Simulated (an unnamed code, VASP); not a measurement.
# TaInS3 in two plane-wave programs, part 2 of 2

Aim: how closely do two programs agree when they are given the same cell, functional and k mesh? The cell is generated by rule, not measured, and may not be a known phase. The cell is taken from a series of runs on this material, whose earlier steps may have relaxed, scaled, displaced or heated it; both programs get it as it stands.

VASP 6.6.1 and the unnamed code.

So far: The structure; VASP: relaxation of cell and atoms, PBE.

The structure was built from a prototype and need not be the compound's stable phase.

**3. The unnamed code: relaxation of cell and atoms, PBE**

Level of this step: the unnamed code beside VASP: Kohn-Sham DFT, plane waves, PBE (unnamed code).

The unnamed code runs on its PAW soft_1 files.

The same cell, functional, mesh and smearing now go to the unnamed code, which takes its cutoff from its data sets.

Input file input.yaml:

```yaml
crystal:
  lattice:
    - [4.8575955774, 4.8575955774, 0.0]
    - [4.8575955774, 0.0, 4.8575955774]
    - [4.8575955774, 0.0, -4.8575955774]
  atoms:
    - { symbol: In, position: [0.0, 0.0, 1.0] }
    - { symbol: In, position: [0.0, 0.5, 0.5] }
    - { symbol: Ta, position: [0.5, 0.25, 0.75] }
    - { symbol: Ta, position: [0.5, 0.75, 0.25] }
    - { symbol: S, position: [0.5, -0.0028622333, 1.0028622333] }
    - { symbol: S, position: [0.5, 0.5028622333, 0.4971377667] }
    - { symbol: S, position: [0.0025100601, -0.00125503, 0.49874497] }
    - { symbol: S, position: [-0.0025100601, 0.50125503, 0.00125503] }
    - { symbol: S, position: [0.5, 0.0041172633, 0.5041172633] }
    - { symbol: S, position: [0.5, 0.4958827367, -0.0041172633] }
kpoints:
  mp_grid: { grid: [8, 8, 8] }
hamiltonian:
  xc: pbe
  pseudopotentials: { kind: paw, paw: { folder: soft_1 } }
scf:
  occupations: { method: methfessel_paxton, width: 0.2 }
output:
  forces: true
  stress: true
  eigenvalues: true
  write_density: true
  write_potential: true
  elf: true
  volumetric_format: npy
relax:
  adjacent_minimum: "off"
  f_tol: 0.002
  max_steps: 120
  cell: { stress_tol: 0.03 }
```

The run is started by

```sh
$ dft run input.yaml --threads 4 --pin off --max-ram 16384MiB --backend cpu --events-out ev --progress --plain --runs-dir out
```

Numbers of over 12 decimals in the logs are rounded to 6 here.

Log:

```text
Engine: dft, aarch64-unknown-linux-gnu
Pseudopotentials: kind: paw
Pseudopotential: In, paw, valence charge 13, recommended cutoff 420 eV (normal), soft_1/In.paw
Pseudopotential: Ta, paw, valence charge 13, recommended cutoff 420 eV (normal), soft_1/Ta.paw
Pseudopotential: S, paw, valence charge 6, recommended cutoff 420 eV (normal), soft_1/S.paw
Functional definition: PBE
  parameter kappa = 0.804
  parameter beta = 0.066725
  exchange = pbe_x(kappa = kappa, mu = beta*pi^2/3)
  correlation = pbe_c(beta = beta)
Crystal: 10 atoms, lattice volume = 229.242 Å³
Basis set: ecut = 420 eV, 4477 PW (Γ), exchange–correlation on 96×96×96 points (8 copies of the dense FFT grid, shifted against one another)
Bands: 54, of which v1, the nominal top of the filled ones, is band 44 counted from 1 (43 counted from 0)
Symmetry: 8 space group operations
Space group: Fmmm (ITA 69), of the structure as read, at distance tolerance 6.1e-5 Å
k-points: 95 of 512
Non-local potential: In, projectors of the file, l = 0: 2, l = 1: 2, l = 2: 2, l = 3: 1
Non-local potential: Ta, projectors of the file, l = 0: 3, l = 1: 2, l = 2: 2, l = 3: 1
Non-local potential: S, projectors of the file, l = 0: 2, l = 1: 2, l = 2: 1
PAW form: soft (Blöchl's): semilocal exchange-correlation on the pseudo side does not see the compensation charge
PAW one-centre angular grid: In, 590 points (default); XC on 64 Gauss nodes
PAW one-centre angular grid: Ta, 590 points (default); XC on 64 Gauss nodes
PAW one-centre angular grid: S, 110 points (default); XC on 64 Gauss nodes
Initial density: superposition of atomic densities (chi_scale 0.1, normalization cell, long waves kept (reshape's long-wave potential 0.00 eV rms))
Initial wavefunctions: pseudopotential atomic-orbital guess
Functional: x = pbe(κ = 0.804, μ = 0.219515), c = pbe(β = 0.066725)
SCF iter   1: F=—  HF=-36480.861659 eV  |F-HF|=—  |Δ(HF+E_count)|=         —  Δρ=2.58e-2  dr2=1.43e0  ethr=3.10e-3  ⟨swp⟩=6.3  Hψ=20353  notcnv=0
preconditioner: auto → Kerker (q_TF=auto, 2.326 Å⁻¹)  [metal: Δε(μ)=0.050 eV  Ē_g=9.823 eV  σ=0.200 eV  W_gap=0.20  n_scr=58 (ndim 8)  ℏωp=20.8 eV  f_vac=0.000  D(μ)=2.90/eV (n_scr^D=14)]
SCF iter   2: F=—  HF=-36480.599913 eV  |F-HF|=—  |Δ(HF+E_count)|=   2.62e-1  S|Δr|=    0.00e0  Δρ=1.56e-2  dr2=5.92e-1  ethr=1.62e-3  ⟨swp⟩=1.0  Hψ=5989  notcnv=0  defer=6
SCF iter   3: F=—  HF=-36480.468423 eV  |F-HF|=—  |Δ(HF+E_count)|=   1.31e-1  S|Δr|=    0.00e0  Δρ=3.54e-3  dr2=5.04e-2  ethr=6.73e-4  ⟨swp⟩=2.0  Hψ=6835  notcnv=0  defer=6
SCF iter   4: F=—  HF=-36480.464450 eV  |F-HF|=—  |Δ(HF+E_count)|=   3.97e-3  S|Δr|=    0.00e0  Δρ=1.30e-3  dr2=8.38e-3  ethr=5.72e-5  ⟨swp⟩=2.2  Hψ=8729  notcnv=0  defer=103
SCF iter   5: F=—  HF=-36480.465133 eV  |F-HF|=—  |Δ(HF+E_count)|=   6.82e-4  S|Δr|=    0.00e0  Δρ=4.75e-4  dr2=1.41e-3  ethr=9.53e-6  ⟨swp⟩=2.0  Hψ=6619  notcnv=0  defer=103
SCF iter   6: F=—  HF=-36480.465245 eV  |F-HF|=—  |Δ(HF+E_count)|=   1.12e-4  S|Δr|=    0.00e0  Δρ=1.32e-4  dr2=4.27e-5  ethr=1.60e-6  ⟨swp⟩=2.0  Hψ=6809  notcnv=0  defer=138
SCF iter   7: F=—  HF=-36480.465189 eV  |F-HF|=—  |Δ(HF+E_count)|=   5.54e-5  S|Δr|=    0.00e0  Δρ=2.70e-5  dr2=1.92e-6  ethr=4.85e-8  ⟨swp⟩=2.1  Hψ=7593  notcnv=0  defer=191
SCF iter   8: F=—  HF=-36480.465191 eV  |F-HF|=—  |Δ(HF+E_count)|=   1.44e-6  S|Δr|=    0.00e0  Δρ=6.52e-6  dr2=1.26e-7  ethr=2.19e-9  ⟨swp⟩=2.1  Hψ=7821  notcnv=0  defer=191
SCF iter   9: F=-36480.465191 eV  HF=-36480.465191 eV  |F-HF|=1.80e-9  |Δ(HF+E_count)|=   5.77e-8  S|Δr|=    0.00e0  Δρ=1.40e-6  dr2=5.70e-9  ethr=1.14e-10  ⟨swp⟩=16.9  Hψ=39579  notcnv=0
SCF 1 converged in 9 iterations: F = -36480.465191 eV  dr2 = 5.70e-9
  greatest PAW one-centre occupation: 0.999 electrons in one spin orbital (limit 2), on the Ta atom at site 3 (counted from 0), in its partial waves of l = 0
relax step   1: F+E_penalty+E_count = -36480.46519077 eV  Δ(F+E_penalty+E_count) = +0.000e0 eV  max|allowed force component| = 3.780e-2 eV/Å  Δτ_max = 0.0000 Å  P = +0.042 GPa  Ω = 229.242 Å³  (9 SCF iters, dr2 threshold 1.00e-7 eV, accepted)
[...]
relax step   6: F+E_penalty+E_count = -36480.46599691 eV  Δ(F+E_penalty+E_count) = -1.459e-4 eV  max|allowed force component| = 1.760e-3 eV/Å  Δτ_max = 0.0142 Å  P = +0.000 GPa  Ω = 229.513 Å³  energy of the carried Pulay correction = -3.716e-5 eV  (9 SCF iters, accepted)
[...]
relax step   7: F+E_penalty+E_count = -36480.46603603 eV  Δ(F+E_penalty+E_count) = -3.913e-5 eV  max|allowed force component| = 1.761e-3 eV/Å  Δτ_max = 0.0000 Å  P = +0.000 GPa  Ω = 229.513 Å³  stress off target by 1.77e-3 GPa  SCF on the basis re-selected at this cell (its energy is not comparable with the rows above)  (4 SCF iters)
basis re-selected at this cell: Δ(F+E_penalty+E_count) = -3.913e-5 eV, ΔP = +0.000 GPa vs the last step (what re-selecting the basis moved, of the pressure what is left beyond the Pulay correction that the steps carried, after the strain that the cell walked since its last selection, with what the two solves' SCF thresholds leave and, on support functions, any second-order correction that the steps lacked; it is no m [...]
SCF converged after 4 iterations
Stability not checked: this state was not tested for a lower state beside it, because cold or Methfessel-Paxton smearing, or corrected tetrahedra, fill the levels in a way that the test cannot read (fill_not_monotonic; see scf.lower_state_search)
Free energy (F): -36480.466036 eV
Harris-Foulkes:  -36480.466036 eV  (|F-HF|=1.46e-11)
Internal energy: -36480.476743 eV  (E = F + TS)
E sigma→0 (E₀):  -36480.468713 eV
Entropy (-TS):   0.010707 eV (1.071 meV/atom)
Fermi energy:    7.660839 eV
--- Per-component energies (eV) ---
  E_band       = -558.780951
  E_kinetic    = 1837.481960
  E_local      = -5030.906726  (includes V_loc(G=0)·N_el)
  E_nonlocal   = 838.473572
  E_hartree    = 1866.694215
  E_xc         = -1460.957380
  E_vxc        = -1139.626606  (∫ρ·V_xc dr)
  E_paw        = -28665.912076  (= ΣΔE_a)
  E_vpaw       = -797.592064  (= ΣTr[D̂ρ^β])
  E_aug_tail   = 0.000473  (compensation charges beyond the density's cutoff)
  E_ewald      = -5865.350781
  E_smearing   = 0.010707  (= −TS)
  E_closure    = 0.000000  (closes the sum)
  Σ components = -36480.466036   (vs F -36480.466036, Δ=0.00e0)
--- Forces (eV/Å), atoms counted from 1 ---
  atom   1  In     0.00000000    -0.00000000     0.00000000
  atom   2  In     0.00000000     0.00000000    -0.00000000
  atom   3  Ta     0.00000000     0.00000000     0.00000000
  atom   4  Ta     0.00000000    -0.00000000     0.00000000
  atom   5  S      0.00000000    -0.00000000    -0.00106350
  atom   6  S      0.00000000     0.00000000     0.00106350
  atom   7  S      0.00000000     0.00014009    -0.00000000
  atom   8  S      0.00000000    -0.00014009     0.00000000
  atom   9  S      0.00176073    -0.00000000    -0.00000000
  atom  10  S     -0.00176073     0.00000000     0.00000000
  max |Σ_I F_I| component: 0.00e0 eV/Å
--- Stress (GPa, compression-positive) ---
       -0.001036      -0.000000       0.000000
       -0.000000      -0.000602       0.000000
        0.000000       0.000000       0.001769
  P = ⅓ Tr σ = 0.0000 GPa (0.000 kbar)
--- Band table (eV; the first three rows and the last of 95) ---
  k-point 0: bands = [... 40 lower, 6.8305, 7.1376, 7.2078, 7.2097, 7.7544, 7.7560, 7.8157, 9.6177, ... 6 higher]
  k-point 1: bands = [... 40 lower, 6.6690, 7.4168, 7.5142, 7.5368, 7.7287, 7.7421, 7.8379, 9.8681, ... 6 higher]
  k-point 2: bands = [... 40 lower, 6.5674, 7.3007, 7.3260, 7.4666, 8.1979, 8.2144, 8.2478, 9.5656, ... 6 higher]
  k-point 94: bands = [... 40 lower, 6.8159, 6.8190, 7.2568, 7.7522, 7.7818, 9.6623, 9.8600, 9.9384, ... 6 higher]
--- Relaxed structure (6 steps of the walk, 5 accepted, 1 SCFs on fresh bases) ---
  F+E_penalty+E_count = -36480.46603603 eV   max|allowed force component| = 1.761e-3 eV/Å   (the final SCF, on the basis selected at the relaxed cell)
  cell:  # Å, volume = 229.5130 Å³
    - [4.861467, 4.855586, 0.0]
    - [4.861467, 0.0, 4.861479]
    - [4.861467, 0.0, -4.861479]
  atoms:
    - { symbol: In, position: [0, 0.0, 1.0] }
    - { symbol: In, position: [0, 0.5, 0.5] }
    - { symbol: Ta, position: [0.500000, 0.25, 0.75] }
    - { symbol: Ta, position: [0.500000, 0.75, 0.25] }
    - { symbol: S, position: [0.500000, -0.00457356, 1.004574] }
    - { symbol: S, position: [0.500000, 0.504574, 0.495426] }
    - { symbol: S, position: [-0.000103364, 5.168209917988387e-5, 0.500052] }
    - { symbol: S, position: [0.000103364, 0.499948, -5.168209917985611e-5] }
    - { symbol: S, position: [0.500000, 0.00451982, 0.504520] }
    - { symbol: S, position: [0.500000, 0.495480, -0.00451982] }
```

It took 2.2 min on 4 threads of Arm Neoverse V1, shared host; peak memory 1.2 GiB.

**4. Side by side**

Known differences besides the potentials themselves: the data sets hold 88 valence electrons in the unnamed code (on its PAW soft_1 files) and 84 in VASP; the cutoff is 420 eV in the unnamed code and 500 eV in VASP; the unnamed code adds a Pulay correction to the stress that steers its cell, VASP none. Total energies have different zeros and are not compared.

Both answers:

| quantity | unnamed code | VASP | difference |
| --- | --- | --- | --- |
| volume (Å³) | 229.51 | 229.45 | +0.03 % |
| edge a after relaxation, in the typed setting (Å) | 6.871 | 6.872 | -0.01 % |
| edge b after relaxation, in the typed setting (Å) | 6.875 | 6.874 | +0.02 % |

Found at a tolerance of 0.01 Å, the end structures differ in symmetry: I4/mcm in the unnamed code, Fmmm in VASP; the atoms lie within 0.05 Å of each other, which can come from where the walks stopped or from unlike electronic states.

**5. Results**

| Property | Result |
| --- | --- |
| difference in volume (relaxation of cell and atoms, PBE) | 0.028 % |

What this shows: The difference in volume is 0.028 % (relaxation of cell and atoms, PBE), within the 1.2 % picked in this series as the mark of a large difference, as far as the stopping tolerances let one tell. The data sets hold unlike numbers of valence electrons (88 in the unnamed code and 84 in VASP), so part of the differences may come from the potentials. VASP runs on this material, other cells and data sets included, that failed, so that no pair exists: relaxation of cell and atoms, PBE (timeout). Such differences can come from data sets, numerical settings and the points named under the comparisons, not from the functional's error against experiment.

[Lines on the potential files, build, host, timing and source positions are cut from VASP's logs without a mark.]

[Logs are printed without paths, hosts, clocks, repeated set-up lines and the standing remarks that a program may print on its own settings, such as how far it seeks lower states.]

[Hosts, paths, dates, database ids (printed as entryN), source tags and the programs' standing remarks are cut or masked in the printed files.]

[VASP runs that did not converge can be left out without a line of their own.]
